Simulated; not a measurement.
**What strain does to SiC (h-MgO type)**

SiC, h-MgO type (it has left that coordination), relaxed with r2SCAN in a PAW code. The symmetry is P6_3/mmc (No. 194, hexagonal); conventional cell a = 3.137 Å, c = 4.933 Å, 10.51 Å³ an atom. Around Si lie 3 C at 1.81 Å; around C lie 3 Si at 1.81 Å.

The axes x, y and z are those of this cell:
```
Si C
1.0
     3.13734    0.00000    0.00000
    -1.56867    2.71701    0.00000
     0.00000    0.00000    4.93271
Si C
2 2
Direct
  0.33333 0.66667 0.25000
  0.66667 0.33333 0.75000
  0.66667 0.33333 0.25000
  0.33333 0.66667 0.75000
```

Unstrained: The HSE06 gap is indirect, 0.550 eV (Γ to M), below the direct gap of 2.427 eV at Γ. Meshes: HSE06 6×6×4. Strains are changes of length per length. After each strain the atoms were relaxed again with r2SCAN within the symmetry that the strain leaves, so tilts or polar shifts that break it weren't tested; points keep the names that they have in the unstrained zone. Spin-unpolarised throughout. Whether this structure exists isn't addressed.

Changes of the least gap in eV (an overlap counts as a negative gap):
```tsv
strain	volume change (%)	space group	HSE06
biaxial -1.25 % in x and y, z held	-2.5	P6_3/mmc	+0.273
```

Biaxial -1.25 % in x and y, z held. HSE06: the gap goes from 0.550 to 0.823 eV (+0.273 eV).

The meshes of the hybrids are coarse, so their gaps aren't converged to the digits shown.

Time and hardware: 5 timed runs behind this (inputs of 4 atoms) took 8.6 s to 2.9 min of wall time each (median 82 s), on 2 to 4 threads (processor not recorded). Among them: r2SCAN relaxation, 76 s on 2 threads; HSE06 single point (2 runs), 2 to 2.9 min each on 2 to 4 threads. Each time covers all that its run computed. The program was a development build.
